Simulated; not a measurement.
PSb (puckered monolayer) was relaxed with 5 functionals in a PAW code, cell and atoms free, the symmetry of the start kept (meshes: PBE 6×6×1, r2SCAN 6×6×1, PBEsol 6×6×1, LDA 6×6×1, HSE06 4×4×1). All values are calculated for a non-magnetic cell, which may be hypothetical.

The HSE06 result:
```cif
data_structure
_symmetry_space_group_name_H-M 'P 1'
_symmetry_Int_Tables_number 1
_cell_length_a 4.4892
_cell_length_b 3.8638
_cell_length_c 29.4362
_cell_angle_alpha 90.000
_cell_angle_beta 90.000
_cell_angle_gamma 90.000
_cell_volume 510.58
loop_
_atom_site_label
_atom_site_type_symbol
_atom_site_fract_x
_atom_site_fract_y
_atom_site_fract_z
_atom_site_occupancy
P1 P 0.03461 0.00000 0.35938 1
Sb1 Sb 0.41078 0.50000 0.36947 1
Sb2 Sb 0.58922 0.50000 0.27600 1
P2 P 0.96539 0.00000 0.28609 1
```
The sheet repeats along a and b alone.

In-plane lattice: a = 4.489 Å, b = 3.864 Å, γ = 90.0°; thickness between the outer nuclei 2.75 Å. P has 1 P at 2.18 Å and 2 Sb at 2.58 Å; Sb has 2 P at 2.58 Å and 1 Sb at 2.87 Å.

(1) Order the functionals by the relaxed area, smallest first.
A. PBE
B. HSE06
C. PBEsol
D. r2SCAN
E. LDA

(2) What lattice does r2SCAN give?

(3) How does the cell change with LDA?

(4) Held at the r2SCAN cell, what mean stress do LDA and PBE find, and does its sign point to their own minimum?

## Answers

(1) E (4.06 Å²/atom), C (4.14 Å²/atom), B (4.34 Å²/atom), A (4.38 Å²/atom), D (4.50 Å²/atom).

(2) a = 4.733 Å, b = 3.802 Å; the area differs by +3.7 % from HSE06's. P has 1 P at 2.19 Å and 2 Sb at 2.57 Å; Sb has 2 P at 2.57 Å and 1 Sb at 2.90 Å.

(3) a = 4.234 Å, b = 3.839 Å; the area differs by -6.3 % from HSE06's. P has 1 P at 2.17 Å and 2 Sb at 2.59 Å; Sb has 2 P at 2.59 Å and 1 Sb at 2.88 Å.

(4) Not in every case. LDA -1.59 N/m, and its relaxed area is -9.7 % from r2SCAN's; PBE +0.65 N/m, and its relaxed area is -2.6 % from r2SCAN's. Compression counts positive, so a positive stress asks for a larger cell. For PBE the signs differ: the stress is read with the atoms held, and they move too when that functional relaxes the cell.

Wall-clock times with 4 atoms in the input: LDA relaxation, 6.4 s on one NVIDIA H100 GPU, with 2 threads; LDA single point, 6.7 s on 2 threads; PBE band structure, 9.6 s on 2 threads; PBEsol relaxation, 15 s on one NVIDIA H100 GPU, with 2 threads; r2SCAN relaxation, 32 s on one NVIDIA H100 GPU, with 2 threads; PBE relaxation, 38 s on one NVIDIA H100 GPU, with 2 threads; HSE06 relaxation, 2.4 min on one NVIDIA H100 GPU, with 2 threads. They ran on 2 threads of AMD EPYC 7R13 (Zen 3), plus one NVIDIA H100 GPU for 5 of the runs. This isn't a like-for-like benchmark. The hosts were shared with other jobs. The program was a development build.
